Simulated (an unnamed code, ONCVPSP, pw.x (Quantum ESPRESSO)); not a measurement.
## pw.x on bcc Os: one setting changed

Potential: optimised norm-conserving Vanderbilt (ONCV), ONCVPSP 4.0.1, PBE; core [Kr] 4d10 4f14, reference 5s2 5p6 5d6 6s2; waves: 5s+6s: rc 1.75 bohr, ncon 4, nbas 7, qcut 7.7 1/bohr, 2 projectors; 5p: rc 1.50 bohr, ncon 4, nbas 8, qcut 11.4 1/bohr, 2 projectors, debl 0.8 Ha; 5d: rc 2.05 bohr, ncon 4, nbas 9, qcut 8.2 1/bohr, 2 projectors, debl 2.7 Ha; local part: polynomial inside 1.15 bohr (lpopt 5, dvloc0 4 Ha); core correction: Teter function, fcfact 5.25, rcfact 1.4. In the p channel the program set the typed energies aside and used -1.868, 0.250 Ha.

The reference run (k-mesh 15³, cutoffs 105/420 Ry, Fermi–Dirac 0.01 Ry, mixing_beta 0.4, conv_thr 1e-9, no spin) gives -4.09 GPa at 14.794 Å³/atom, where all-electron LAPW gives -0.02 GPa. This run, with its own iteration cap, changes input_dft to sla+noc, a wrong or extreme entry chosen on purpose.

```
&control
  calculation='scf', prefix='x', pseudo_dir='./', outdir='./tmp', tstress=.true., disk_io='none'
/
&system
  ibrav=0, nat=1, ntyp=1, ecutwfc=105, ecutrho=420, nbnd=16,
  occupations='smearing', smearing='fd', degauss=0.01, input_dft='sla+noc'
/
&electrons
  conv_thr=1e-09, mixing_beta=0.4, electron_maxstep=70
/
ATOMIC_SPECIES
Os 1.0 Os.UPF
CELL_PARAMETERS angstrom
  -1.54647133 1.54647133 1.54647133
  1.54647133 -1.54647133 1.54647133
  1.54647133 1.54647133 -1.54647133
ATOMIC_POSITIONS crystal
Os 0.0000 0.0000 0.0000
K_POINTS automatic
15 15 15 0 0 0
```

```bash
pw.x < Os.scf.in > Os.scf.out
```

Task: How does the run end?

Result: It converges in 7 iterations; the free energy moves by +52.84 eV/atom and the pressure by -0.68 GPa. The functional is no longer that of the file, so the result is not meaningful.

```
Exchange-correlation= SLA+NOC
     Message from routine setup:
     using ibrav=0 with symmetry is DISCOURAGED, use correct ibrav instead
     lattice parameter (alat)  =       5.0618  a.u.
     unit-cell volume          =      99.8349 (a.u.)^3
     number of electrons       =        16.00
     number of Kohn-Sham states=           16
     kinetic-energy cutoff     =     105.0000  Ry
     charge density cutoff     =     420.0000  Ry
     scf convergence threshold =      1.0E-09
     Exchange-correlation= SLA+NOC
     number of k points=   120  Fermi-Dirac smearing, width (Ry)=  0.0100
     iteration #  1     ecut=   105.00 Ry     beta= 0.40
     total energy              =    -199.80354323 Ry
     estimated scf accuracy    <       0.05730323 Ry
     iteration #  2     ecut=   105.00 Ry     beta= 0.40
     total energy              =    -199.80927316 Ry
     estimated scf accuracy    <       0.00317530 Ry
     iteration #  3     ecut=   105.00 Ry     beta= 0.40
     total energy              =    -199.80986999 Ry
     estimated scf accuracy    <       0.00017882 Ry
     iteration #  4     ecut=   105.00 Ry     beta= 0.40
     total energy              =    -199.80987823 Ry
     estimated scf accuracy    <       0.00000659 Ry
     iteration #  5     ecut=   105.00 Ry     beta= 0.40
     total energy              =    -199.80987998 Ry
     estimated scf accuracy    <       0.00000015 Ry
     iteration #  6     ecut=   105.00 Ry     beta= 0.40
     total energy              =    -199.80987999 Ry
     estimated scf accuracy    <          3.8E-09 Ry
     iteration #  7     ecut=   105.00 Ry     beta= 0.40
     the Fermi energy is    26.2161 ev
!    total energy              =    -199.80987999 Ry
     estimated scf accuracy    <          2.0E-10 Ry
     smearing contrib. (-TS)   =      -0.00621287 Ry
     The total energy is F=E-TS. E is the sum of the following terms:
     one-electron contribution =     -25.26094264 Ry
     hartree contribution      =      23.55008639 Ry
     xc contribution           =     -38.69617722 Ry
     ewald contribution        =    -159.39663366 Ry
     convergence has been achieved in   7 iterations
          total   stress  (Ry/bohr**3)                   (kbar)     P=      -47.70
     Message from routine punch:
     Nothing written, as per user request (disk_io='none')
```

The run took about 32 s on one core of a shared host (Intel(R) Xeon(R) 6975P-C, 192 threads, 756 GiB, load 139).

Quantum ESPRESSO was version 7.5.
